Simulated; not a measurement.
Computed with an electronic-structure code, DFT PBE, scalar-relativistic, plane waves, PAW. Settings: cutoff 420 eV, Γ-centred meshes spaced at most about 0.3 Å⁻¹, and about 0.25 Å⁻¹ or finer for metals (2π included), Gaussian smearing. No spin polarisation.

These are static total energies at zero pressure.

Two relaxed structures of BiSb4:

A. Space group I4/m (No. 87), tetragonal, a = 8.820 Å, c = 3.961 Å. Around Sb lie 2 Sb at 2.93 Å, 1 Bi at 3.17 Å, 4 Sb at 3.52 Å, 2 Bi at 3.96 Å and 3 Sb at 3.96–4.11 Å; Bi is surrounded by 4 Sb at 3.17 Å, 8 Sb at 3.96 Å and 2 Bi at 3.96 Å.

B. Space group R-3m (No. 166), trigonal, a = 4.441 Å, c = 27.315 Å. Sb on its first site has 3 Sb at 3.11 Å and 3 Bi at 3.19 Å; around Sb on its second site lie 6 Sb at 3.11–3.12 Å; Bi has 6 Sb at 3.19 Å.

**Question.** Which is lower in energy, and by how much?

**Answer.** B is lower, by 113 meV/atom. A has space group I4/m (No. 87), 30.8 Å³/atom and no gap on its mesh; B has space group R-3m (No. 166), 31.1 Å³/atom and no gap. Counting Sb atoms around Bi (those within 1.25 times the shortest such distance or 1.15 times the sum of covalent radii, 1.27 where that leaves under three; a plus sign parts nearer from farther groups), A has Bi 4+8 and B has Bi 6. A holds Sb–Sb chains (shortest 2.93 Å); in B the shortest Sb–Sb distance is 3.11 Å, near bonding range too. Even the lower one lies +0.05 eV/atom against the reference forms of the elements (uncorrected), so neither is stable at this level. Both come from invented guesses.

Spin–orbit coupling, which can matter for Bi and Sb, is left out. Cells relaxed within their symmetry can be saddle points.
